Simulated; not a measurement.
# MnRh (P1): convergence with scf convergence dr2 threshold

Aim: find how far scf convergence dr2 threshold must go before the results for MnRh settle, at PBEsol. This setting moves, with any that are tied to it; all else stays.

All numbers are computed with an electronic-structure code; they aren't measurements. Logs are shortened: lines on timing, memory, paths and dates and some standing lists are left out, and cuts for length are marked.

## (1) The cell of the first run

The typed cell holds 2 atoms: a = 3.185 Å, b = 3.185 Å, c = 3.185 Å, α = 60.00°, β = 60.00°, γ = 60.00°.

The cell was built by a generator and needn't be a form met in nature.

The cell isn't the ideal one: atoms moved at random, drawn with an rms of 0.05 Å.

## (2) With scf convergence dr2 threshold 0.01

The input, input.yaml:

```yaml
crystal:
  lattice:
    - [0.0, 2.25207231, 2.25207231]
    - [2.25207231, 0.0, 2.25207231]
    - [2.25207231, 2.25207231, 0.0]
  atoms:
    - { symbol: Mn, position: [0.001969, 0.006522, -0.010822], spin: 4.0 }
    - { symbol: Rh, position: [0.778297, 0.738011, 0.740239], spin: 0.6 }
hamiltonian:
  xc: pbesol
  pseudopotentials: { kind: paw, level: accurate }
magnetization:
  spin_polarized: true
kpoints:
  mp_grid: { grid: [7, 7, 7] }
scf:
  occupations: { method: gaussian, width: 0.1 }
  convergence: { dr2_threshold: 0.01 }
output:
  forces: true
  stress: true
  eigenvalues: true
```

Potentials or basis: built-in PAW earlier set.

On the command line:

```console
$ dft run input.yaml --threads 2 --pin off --max-ram 5632MiB --backend cpu --events-out ev --progress --plain --runs-dir out
```

Log:

```text
Warning: scf.convergence.dr2_threshold = 1e-2 eV is looser than this run's default, which is 1e-7 eV or tighter. The error in the forces grows as the threshold's square root, so leave the key out unless less accurate forces are enough
Warning: output.stress: scf.convergence.dr2_threshold = 1e-2 eV is looser than the 2e-10 eV advised for a printed stress (1e-10 eV for each atom of the cell: 2). What an SCF threshold leaves in a stress goes as its square root, and in the free energy as the threshold itself, and one threshold admits the most on a small cell: of the crystals measured, under no hybrid functional and no lock of the moments, on runs that ended without the residual-converged pass, on stresses that held no estimate of that error, the worst erred by over 100 MPa in a component at 1e-7 eV an atom and by under 5 at 1e-10. Set scf.convergence.dr2_threshold to 2e-10 eV or tighter. The threshold is an SCF's pass mark: one that does not reach it within its budget of iterations ends unconverged, or closes short of it on a stop that the run arms, and scf.convergence.dr2_threshold's page says what that costs each kind of run
Warning: RAYON_NUM_THREADS=2 ignored (pool sized by the plan → 2); use --threads N
Engine: dft, aarch64-unknown-linux-gnu
Pseudopotentials: kind: paw, level: accurate
Pseudopotential: Mn, paw, valence charge 15, recommended cutoff 780 eV (high), Mn.paw
Pseudopotential: Rh, paw, valence charge 17, recommended cutoff 640 eV (high), Rh.paw
Functional definition: PBEsol
  exchange = pbesol_x
  correlation = pbesol_c
Crystal: 2 atoms, lattice volume = 22.844 Å³
Basis set: ecut = 780 eV, 1139 PW (Γ), exchange–correlation on 60×60×60 points (8 copies of the dense FFT grid, shifted against one another)
Bands: 23, of which v1, the nominal top of the filled ones, is band 16 counted from 1 (15 counted from 0)
Symmetry: 1 space group operations
Space group: P1 (ITA 1), of the structure as read, at distance tolerance 2.8e-5 Å
Magnetic group: BNS 1.1 (UNI 1), of the structure as read, at distance tolerance 2.8e-5 Å
k-points: 172 of 343 (time reversal used)
Non-local potential: Mn, projectors of the file, l = 0: 3, l = 1: 3, l = 2: 3, l = 3: 2
Non-local potential: Rh, projectors of the file, l = 0: 2, l = 1: 3, l = 2: 2, l = 3: 1
PAW form: soft (Blöchl's): semilocal exchange-correlation on the pseudo side does not see the compensation charge
PAW frozen core: Mn, regenerated for the run's functional, and the local potential with it (the file was generated under x = pbe(κ = 0.804, μ = 0.2195149727645171), c = pbe(β = 0.06672455060314922))
PAW frozen core: Rh, regenerated for the run's functional, and the local potential with it (the file was generated under x = pbe(κ = 0.804, μ = 0.2195149727645171), c = pbe(β = 0.06672455060314922))
PAW one-centre angular grid: Mn, 590 points (default); XC on 64 Gauss nodes
PAW one-centre angular grid: Rh, 590 points (default); XC on 64 Gauss nodes
Initial density: superposition of atomic densities (chi_scale 0.1, normalization cell)
Starting moments: Σ|m| = 4.6 μB on 2 of 2 sites
Initial wavefunctions: pseudopotential atomic-orbital guess
Functional: x = pbesol(κ = 0.804, μ = 0.12345679012345678), c = pbesol(β = 0.046)
SCF iter   1: F=—  HF=-10202.682259 eV  |F-HF|=—  |Δ(HF+E_count)|=         —  Δρ=2.31e-1 (↑2.21e-1 ↓2.31e-1)  dr2=1.53e0  dr2_m=1.02e1  M=0.731 μB ∫|m|=0.772 μB  β_m=0.30  ethr=3.10e-3  ⟨swp⟩=6.0  Hψ=38533  notcnv=0
Mixer restart at iter 1: flushing history
preconditioner: auto → Kerker (q_TF=auto, 2.886 Å⁻¹)  [metal: Δε(μ)=0.002 eV  Ē_g=11.150 eV  σ=0.100 eV  W_gap=0.01  n_scr=14 (ndim 8)  ℏωp=31.1 eV  f_vac=0.000  D(μ)=2.00/eV (n_scr^D=26)]
spin=Collinear: Kerker preconditioning applied to the charge; magnetization (m = ρ↑ − ρ↓) channel mixes plain (no charge-response kernel on spin).
SCF iter   2: F=—  HF=-10202.249984 eV  |F-HF|=—  |Δ(HF+E_count)|=   4.32e-1  Δρ=1.78e-1 (↑1.59e-1 ↓1.78e-1)  dr2=9.87e-1  dr2_m=5.70e0  M=0.575 μB ∫|m|=0.613 μB  β_m=0.65  ethr=3.10e-3  ⟨swp⟩=2.0  Hψ=12480  notcnv=0  defer=489
SCF iter   3: F=—  HF=-10202.135357 eV  |F-HF|=—  |Δ(HF+E_count)|=   1.15e-1  Δρ=1.95e-2 (↑1.95e-2 ↓1.31e-2)  dr2=1.01e-1  dr2_m=1.87e-2  M=0.046 μB ∫|m|=0.061 μB  β_m=0.73  ethr=3.08e-3  ⟨swp⟩=4.1  Hψ=17290  notcnv=0  defer=489
SCF iter   4: F=—  HF=-10202.149667 eV  |F-HF|=—  |Δ(HF+E_count)|=   1.43e-2  Δρ=5.62e-3 (↑4.62e-3 ↓5.62e-3)  dr2=2.13e-2  dr2_m=1.59e-3  M=0.015 μB ∫|m|=0.022 μB  β_m=0.79  ethr=3.15e-4  ⟨swp⟩=2.2  Hψ=17727  notcnv=0  defer=497
SCF iter   5: F=—  HF=-10202.149911 eV  |F-HF|=—  |Δ(HF+E_count)|=   2.44e-4  Δρ=3.24e-3 (↑3.24e-3 ↓3.16e-3)  dr2=6.84e-3  dr2_m=1.07e-5  M=0.000 μB ∫|m|=0.002 μB  β_m=0.86  ethr=6.65e-5  ⟨swp⟩=2.0  Hψ=12567  notcnv=0  defer=497
SCF iter   6: F=—  HF=-10202.152106 eV  |F-HF|=—  |Δ(HF+E_count)|=   2.19e-3  Δρ=1.33e-3 (↑1.33e-3 ↓8.01e-4)  dr2=6.82e-4  dr2_m=2.82e-5  M=0.001 μB ∫|m|=0.002 μB  β_m=0.93  ethr=2.14e-5  ⟨swp⟩=2.4  Hψ=10146  notcnv=0  defer=497
SCF iter   7: F=—  HF=-10202.152256 eV  |F-HF|=—  |Δ(HF+E_count)|=   1.50e-4  Δρ=1.70e-4 (↑1.70e-4 ↓1.22e-4)  dr2=1.01e-5  dr2_m=9.74e-7  M=0.000 μB ∫|m|=0.000 μB  β_m=0.96  ethr=2.13e-6  ⟨swp⟩=2.9  Hψ=13086  notcnv=0  defer=497
SCF iter   8: F=—  HF=-10202.152260 eV  |F-HF|=—  |Δ(HF+E_count)|=   4.46e-6  Δρ=5.34e-5 (↑5.34e-5 ↓5.20e-5)  dr2=2.54e-6  dr2_m=1.31e-9  M=-0.000 μB ∫|m|=0.000 μB  β_m=0.98  ethr=3.17e-8  ⟨swp⟩=2.2  Hψ=10190  notcnv=0  defer=497
SCF iter   9: F=—  HF=-10202.152261 eV  |F-HF|=—  |Δ(HF+E_count)|=   2.17e-7  Δρ=1.71e-5 (↑1.71e-5 ↓1.61e-5)  dr2=2.68e-7  dr2_m=1.73e-10  M=-0.000 μB ∫|m|=0.000 μB  β_m=0.99  ethr=7.93e-9  ⟨swp⟩=2.1  Hψ=9946  notcnv=0  defer=497
SCF iter  10: F=—  HF=-10202.152261 eV  |F-HF|=—  |Δ(HF+E_count)|=   1.78e-8  Δρ=2.01e-5 (↑1.86e-5 ↓2.01e-5)  dr2=3.65e-7  dr2_m=2.15e-10  M=-0.000 μB ∫|m|=0.000 μB  β_m=1.00  ethr=8.38e-10  ⟨swp⟩=6.8  Hψ=26715  notcnv=0
SCF iter  11: F=—  HF=-10202.152261 eV  |F-HF|=—  |Δ(HF+E_count)|=   4.80e-8  Δρ=4.33e-6 (↑4.33e-6 ↓3.70e-6)  dr2=1.55e-8  dr2_m=4.78e-11  M=-0.000 μB ∫|m|=0.000 μB  β_m=0.85  ethr=8.38e-10  ⟨swp⟩=1.0  Hψ=9534  notcnv=0
SCF iter  12: F=-10202.152260 eV  HF=-10202.152261 eV  |F-HF|=6.91e-8  |Δ(HF+E_count)|=   1.08e-8  Δρ=8.82e-6 (↑8.82e-6 ↓8.21e-6)  dr2=6.90e-8  dr2_m=2.19e-11  M=-0.000 μB ∫|m|=0.000 μB  ethr=4.85e-11  ⟨swp⟩=1.0  Hψ=22507  notcnv=0
SCF 1 converged in 12 iterations: F = -10202.152260 eV  dr2 = 6.90e-8
WARN: the starting moments were not kept: the SCF closed with an absolute magnetisation of 5.2e-6 μB, where they sum to 4.6 μB in size (2 sites). That is at most 0.1 of that sum. Measured as dr2_m measures the in/out step, that magnetisation stands 2.6e-11 eV from none, at or under the dr2_threshold of 1.0e-2 eV: it is no larger than a step whose dr2_m would equal this threshold. The system may hold no moment; this SCF shows only that its start led to no more than that. To try another start: raise the starting moments (crystal.atoms[].spin, magnetization.per_species, magnetization.initial_magnetization, or on a non-collinear deck that types none of these the spinor_matrix: blocks that start its atoms; where the total moment is fixed, keep their sum and leave initial_magnetization as it is; typed ones take the place of any that the run laid by itself, positive ones on a crystal's lanthanoids without a Hubbard term where scf.initial_density.shell_occupations: [] is typed) or, if the notice of its spin-set hold's release reads "site moments contracting" or "site moments show no strong build", lengthen the hold (scf.mixing.spin_hold: { on: { confirm: 4 } }). Each may lead to a state that holds a moment. A second SCF, from the converged charge density, with the starting moments and any scf.initial_density.shell_occupations laid on it anew, would have followed, and was not run: the deck does not ask for one (magnetization.retry_lost_moments is false, the default). To let it run, set magnetization.retry_lost_moments: true and run the deck again, where that key's refused combinations let it; where memory then withholds it, that run's warning says so.
SCF converged after 12 iterations
Magnetization: -0.0000 μB (16.0000 up, 16.0000 down)
Absolute magnetization: 0.0000 μB (∫|ρ↑−ρ↓|, with the PAW one-centre terms)
Spin contamination: 0.0000 ħ² per cell (⟨S²⟩ above its minimum at these occupations)
Per-site moments (μB) at R_I (Å): [(-4.003900664356208e-6, 0.7850257533992668), (4.204312650615159e-7, 0.7850257533992668)]
Free energy (F): -10202.152260 eV
Harris-Foulkes:  -10202.152261 eV  (|F-HF|=6.91e-8)
Internal energy: -10202.144720 eV  (E = F + TS)
E sigma→0 (E₀):  -10202.148490 eV
Entropy (-TS):   -0.007541 eV (-3.770 meV/atom)
Fermi energy:    24.117861 eV
--- Per-component energies (eV) ---
  E_band       = -191.309849
  E_kinetic    = 1299.592031
  E_local      = -4105.950823  (includes V_loc(G=0)·N_el)
  E_nonlocal   = 704.623330
  E_hartree    = 1341.299179
  E_xc         = -408.342893
  E_vxc        = -522.636916  (∫ρ·V_xc dr)
  E_paw        = -4614.810317  (= ΣΔE_a)
  E_vpaw       = -249.529333  (= ΣTr[D̂ρ^β])
  E_aug_tail   = -0.000093  (compensation charges beyond the density's cutoff)
  E_ewald      = -4419.000508
  E_core_change = 0.445374  (= ΣΔE_core)
  E_smearing   = -0.007541  (= −TS)
  E_closure    = -0.000000  (closes the sum)
  Σ components = -10202.152260   (vs F -10202.152260, Δ=0.00e0)
--- Forces (eV/Å), atoms counted from 1 ---
  atom   1  Mn    -0.99092526     1.70238837     0.16851172
  atom   2  Rh     0.99093885    -1.70241178    -0.16852160
  max |Σ_I F_I| component: 2.34e-5 eV/Å
--- Stress (GPa, compression-positive) ---
      164.944619       6.704199      23.362465
        6.704199     163.332868     -14.980869
       23.362464     -14.980869     165.749401
  P = ⅓ Tr σ = 164.6756 GPa (1646.756 kbar)
--- Band table (eV; the first three rows and the last of 344) ---
  k-point 0 ↑: bands = ["-56.4625", "-54.3440", "-25.4691", "-25.1074", "-24.5597", "-23.1646", "-22.9140", "-22.7587", "15.7276", "17.8292", "17.8839", "18.8103", "19.0242", "19.1334", "23.5171", "23.6483", "23.9687", "26.7863", "26.8430", "39.1624", "39.2023", "39.4149", "39.6982"]
  k-point 1 ↑: bands = ["-56.4099", "-54.4047", "-25.5150", "-25.1100", "-24.6278", "-23.1115", "-22.8910", "-22.7013", "16.2600", "17.6393", "17.6895", "18.9375", "19.2688", "19.4039", "23.1963", "23.5211", "23.8509", "26.7652", "26.8190", "36.6189", "39.4875", "39.6446", "39.8411"]
  k-point 2 ↑: bands = ["-56.2786", "-54.5544", "-25.6152", "-25.1043", "-24.7805", "-22.9966", "-22.8433", "-22.5769", "17.2385", "17.5644", "17.6944", "19.3885", "19.4374", "19.5430", "22.3222", "23.8802", "23.9055", "26.6229", "26.6505", "33.1873", "37.3018", "39.6284", "39.6934"]
  k-point 171 ↓: bands = ["-56.1692", "-54.6725", "-25.6961", "-25.3730", "-24.6538", "-23.1485", "-22.6043", "-22.4408", "17.2916", "17.7900", "17.9773", "19.3830", "19.7487", "21.2846", "23.0751", "23.9035", "24.5505", "25.8269", "26.3345", "28.3890", "35.4182", "37.2870", "37.8602"]
```

Wall time 27 s (2 threads of Arm Neoverse V2, shared host); peak memory 0.65 GiB.

Results:

```
Free energy            : -10202.1523 eV
Pressure               : 164.7 GPa
Largest force          : 1.977 eV/Å
Band gap on the k mesh : none (metal or under the smearing width)
Net moment             : 0.00 μB per cell
Absolute moment        : 0.00 μB per cell
```

## (3) With scf convergence dr2 threshold 0.001

Changes to input.yaml since step 2:

```diff
@@ -17,3 +17,3 @@
   occupations: { method: gaussian, width: 0.1 }
-  convergence: { dr2_threshold: 0.01 }
+  convergence: { dr2_threshold: 0.001 }
 output:
```

Potentials or basis: built-in PAW earlier set.

On the command line:

```console
$ dft run input.yaml --threads 2 --pin off --max-ram 5632MiB --backend cpu --events-out ev --progress --plain --runs-dir out
```

Wall time 28 s (2 threads of Arm Neoverse V2, shared host); peak memory 0.65 GiB.

What came out:

| Property | Result |
| --- | --- |
| Free energy | -10202.1523 eV |
| Pressure | 164.7 GPa |
| Largest force | 1.977 eV/Å |
| Band gap on the k mesh | none (metal or under the smearing width) |
| Net moment | 0.00 μB per cell |
| Absolute moment | 0.00 μB per cell |

## (4) With scf convergence dr2 threshold 0.0001

Changes to input.yaml since step 3:

```diff
@@ -17,3 +17,3 @@
   occupations: { method: gaussian, width: 0.1 }
-  convergence: { dr2_threshold: 0.001 }
+  convergence: { dr2_threshold: 0.0001 }
 output:
```

On the command line:

```console
$ dft run input.yaml --threads 2 --pin off --max-ram 5632MiB --backend cpu --events-out ev --progress --plain --runs-dir out
```

Wall time 27 s (2 threads of Arm Neoverse V2, shared host); peak memory 0.64 GiB.

Results:

```
Free energy            : -10202.1523 eV
Pressure               : 164.7 GPa
Largest force          : 1.977 eV/Å
Band gap on the k mesh : none (metal or under the smearing width)
Net moment             : 0.00 μB per cell
Absolute moment        : 0.00 μB per cell
```

## (5) With scf convergence dr2 threshold 1e-05

Changes to input.yaml since step 4:

```diff
@@ -17,3 +17,3 @@
   occupations: { method: gaussian, width: 0.1 }
-  convergence: { dr2_threshold: 0.0001 }
+  convergence: { dr2_threshold: 1.0e-05 }
 output:
```

On the command line:

```console
$ dft run input.yaml --threads 2 --pin off --max-ram 5632MiB --backend cpu --events-out ev --progress --plain --runs-dir out
```

It took 28 s on 2 threads of Arm Neoverse V2, shared host; peak memory 0.65 GiB.

Results:

| Item | Value |
| --- | --- |
| Free energy | -10202.1523 eV |
| Pressure | 164.7 GPa |
| Largest force | 1.977 eV/Å |
| Band gap on the k mesh | none (metal or under the smearing width) |
| Net moment | 0.00 μB per cell |
| Absolute moment | 0.00 μB per cell |

## (6) With scf convergence dr2 threshold 1e-06

Changes to input.yaml since step 5:

```diff
@@ -17,3 +17,3 @@
   occupations: { method: gaussian, width: 0.1 }
-  convergence: { dr2_threshold: 1.0e-05 }
+  convergence: { dr2_threshold: 1.0e-06 }
 output:
```

Potentials or basis: built-in PAW earlier set.

On the command line:

```console
$ dft run input.yaml --threads 2 --pin off --max-ram 5632MiB --backend cpu --events-out ev --progress --plain --runs-dir out
```

Wall time 28 s (2 threads of Arm Neoverse V2, shared host); peak memory 0.65 GiB.

It converged, with:

```
Free energy            : -10202.1523 eV
Pressure               : 164.7 GPa
Largest force          : 1.977 eV/Å
Band gap on the k mesh : none (metal or under the smearing width)
Net moment             : 0.00 μB per cell
Absolute moment        : 0.00 μB per cell
```

## (7) With scf convergence dr2 threshold 1e-07

Changes to input.yaml since step 6:

```diff
@@ -17,3 +17,3 @@
   occupations: { method: gaussian, width: 0.1 }
-  convergence: { dr2_threshold: 1.0e-06 }
+  convergence: { dr2_threshold: 1.0e-07 }
 output:
```

On the command line:

```console
$ dft run input.yaml --threads 2 --pin off --max-ram 5632MiB --backend cpu --events-out ev --progress --plain --runs-dir out
```

Wall time 24 s (2 threads of Arm Neoverse V2, shared host); peak memory 0.64 GiB.

It converged, with:

```yaml
Free_energy: -10202.1523 eV
Pressure: 164.7 GPa
Largest_force: 1.977 eV/Å
Band_gap_on_the_k_mesh: none (metal or under the smearing width)
Net_moment: 0.00 μB per cell
Absolute_moment: 0.00 μB per cell
```

## (8) With scf convergence dr2 threshold 1e-09

Changes to input.yaml since step 7:

```diff
@@ -17,3 +17,3 @@
   occupations: { method: gaussian, width: 0.1 }
-  convergence: { dr2_threshold: 1.0e-07 }
+  convergence: { dr2_threshold: 1.0e-09 }
 output:
```

On the command line:

```console
$ dft run input.yaml --threads 2 --pin off --max-ram 5632MiB --backend cpu --events-out ev --progress --plain --runs-dir out
```

Run time: 25 s. Hardware: 2 threads of Arm Neoverse V2, shared host; peak memory 0.65 GiB.

The run converged. Its results:

- Free energy: -10202.1523 eV
- Pressure: 164.7 GPa
- Largest force: 1.977 eV/Å
- Band gap on the k mesh: none (metal or under the smearing width)
- Net moment: 0.00 μB per cell
- Absolute moment: 0.00 μB per cell

## (9) With scf convergence dr2 threshold 1e-11

Changes to input.yaml since step 8:

```diff
@@ -17,3 +17,3 @@
   occupations: { method: gaussian, width: 0.1 }
-  convergence: { dr2_threshold: 1.0e-09 }
+  convergence: { dr2_threshold: 1.0e-11 }
 output:
```

Potentials or basis: built-in PAW earlier set.

On the command line:

```console
$ dft run input.yaml --threads 2 --pin off --max-ram 5632MiB --backend cpu --events-out ev --progress --plain --runs-dir out
```

Run time: 29 s. Hardware: 2 threads of Arm Neoverse V2, shared host; peak memory 0.65 GiB.

Results (log left out):

- Free energy: -10202.1523 eV
- Pressure: 164.7 GPa
- Largest force: 1.977 eV/Å
- Band gap on the k mesh: none (metal or under the smearing width)
- Net moment: 0.00 μB per cell
- Absolute moment: 0.00 μB per cell

## (10) Summary

| scf convergence dr2 threshold | energy less the tightest run, at zero smearing (meV/atom) | SCF cycles | CPU time (s) | peak memory (GiB) |
| --- | --- | --- | --- | --- |
| 0.01 | 0.00 | 12 | 54 | 0.65 |
| 0.001 | 0.00 | 12 | 54 | 0.65 |
| 0.0001 | 0.00 | 12 | 53 | 0.64 |
| 1e-05 | 0.00 | 12 | 54 | 0.65 |
| 1e-06 | 0.00 | 12 | 54 | 0.65 |
| 1e-07 | 0.00 | 12 | 48 | 0.64 |
| 1e-09 | 0.00 | 13 | 50 | 0.65 |
| 1e-11 | 0.00 | 15 | 56 | 0.65 |

Against the tightest run, the energy stays within 1 meV/atom from 0.01 on. The tightest run that finished is the yardstick and may itself not be fully converged.

Caveats: the starting moments collapsed, and a magnetic state may lie lower; the PAW data sets come from PBE, with cores solved anew for the run's functional, which leaves a small shift of forces and pressure; the starting moments weren't kept.
